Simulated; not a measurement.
Is this ScB2 structure a true minimum?

The cell was relaxed from a distorted copy of a database structure.

Level of theory: DFT PBE, scalar-relativistic, plane waves, PAW. Cutoff 420 eV; k points 18×18×14 on the computed 3-atom cell (Γ-centred); Gaussian smearing, width 0.10 eV; no spin polarisation.

The cell below (3 atoms, space group P6/mmm (No. 191)) is relaxed within its symmetry.

```yaml
crystal:
  lattice:
    - [3.14237, 0.00000, 0.00000]
    - [-1.57119, 2.72137, 0.00000]
    - [0.00000, 0.00000, 3.52388]
  atoms:
    - { symbol: Sc, position: [0.00000, 0.00000, 0.00000] }
    - { symbol: B, position: [0.33333, 0.66667, 0.50000] }
    - { symbol: B, position: [0.66667, 0.33333, 0.50000] }
```

For the test a repeat of it with 6 atoms (edges 3.14, 3.52, 5.44 Å) was strained at random (σ = 1.5 % a component), the atoms were moved at random (σ = 0.10 Å), and all was relaxed again on a coarse 8×6×4 mesh (in the run’s order of axes) with 0.20 eV smearing, with no symmetry imposed.

Q: Does it come back?

A: It returns, within 1 meV/atom of the unmoved cell on that mesh and with the same symmetry when read at 0.1 Å. No instability shows in this cell; modes of other wave vectors, which need another repeat, aren't tested.

Wall times, where recorded: PBE single point (6 atoms), 1.8 s; PBE cell relaxation (2 runs, 3 to 6 atoms), 13 to 28 s each. They ran on one thread of AMD EPYC 9R45 (Zen 5). Each time covers all that its run computed. The hosts were shared with other jobs. The program was a development build.
